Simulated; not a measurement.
**Forms of Al3H2: one energy to predict**

Level of theory: DFT PBE, scalar-relativistic, plane waves, PAW. All cells share a 420 eV cutoff and Γ-centred k meshes spaced at most about 0.3 Å⁻¹ (about 0.25 or finer for metals, 2π included). No spin polarisation.

Temperature and zero-point effects are left out. Rows are sorted by volume; energies count from the lowest form computed. Coordination counts H atoms around Al (those within 1.25 times the shortest such distance or 1.15 times the sum of covalent radii, 1.27 where that leaves under three; a plus sign parts nearer from farther groups; the shortest distance is added where it exceeds 1.18 times the sum of covalent radii; a slash parts the counts of unlike sites). The table shows 7 of 9 forms computed.

| row | form | source | atoms | coordination | V (Å³/atom) | gap on mesh (eV) | ΔE (meV/atom) |
| --- | --- | --- | --- | --- | --- | --- | --- |
| 1 | P-3m1 | invented | 5 | Al 3 from 2.5 Å/6 | 11.2 | 0 | 129 |
| 2 | R-3m | invented | 5 | Al 3/6 from 2.5 Å | 11.3 | 0 | 141 |
| 3 | P-3m1 | invented | 5 | Al 4/6 from 3.4 Å | 11.6 | 0 | ? |
| 4 | P-3m1 | invented | 5 | Al 2/3 | 12.1 | 0 | 108 |
| 5 | Pmmm | invented | 5 | Al 2/8 from 3.3 Å | 13.0 | 0 | 44 |
| 6 | P-62m | invented | 5 | Al 2 | 14.7 | 0 | 268 |
| 7 | P-3m1 | invented | 5 | Al 3+3 from 3.6 Å/2+14+12 from 5.5 Å | 16.3 | 0 | 0 |

The cell of row 3:

```cif
data_structure
_symmetry_space_group_name_H-M 'P-3m1'
_symmetry_Int_Tables_number 164
_cell_length_a 3.0614
_cell_length_b 3.0614
_cell_length_c 7.1326
_cell_angle_alpha 90.000
_cell_angle_beta 90.000
_cell_angle_gamma 120.000
_cell_volume 57.89
loop_
_atom_site_label
_atom_site_type_symbol
_atom_site_symmetry_multiplicity
_atom_site_Wyckoff_symbol
_atom_site_fract_x
_atom_site_fract_y
_atom_site_fract_z
_atom_site_occupancy
Al1 Al 2 d 0.33333 0.66667 0.29881 1
Al2 Al 1 a 0.00000 0.00000 0.00000 1
H1 H 2 d 0.33333 0.66667 0.59223 1
```

**Question.** How far above the lowest form does the open row lie?

**Answer.** 95 meV/atom, which puts it above row 5 and below row 4. Counting H atoms around Al, row 3 has Al 4/6 from 3.4 Å and the lowest form (row 7) has Al 3+3 from 3.6 Å/2+14+12 from 5.5 Å. The lowest form (row 7) holds H–H pairs as short as in free H₂ molecules (shortest 0.75 Å); in row 3 the shortest H–H distance is 2.20 Å.

An observed structure of this formula, if there is one, may be missing.

For metals, differences of a few meV/atom aren't resolved. Weakly bound directions are ill-defined at this level, which has no dispersion term (P-3m1 at 16.3 Å³/atom, P-3m1 at 12.1 Å³/atom, P-3m1 at 11.2 Å³/atom), and this can change margins and order among such cells. With hydrogen, zero-point motion can shift such differences by 10 meV/atom or more. Even the lowest of the cells shown lies +0.14 eV/atom against the elements. Cells relaxed within their symmetry can be saddle points. Some types were kept out of the candidates beforehand, so the set may lack a known form.
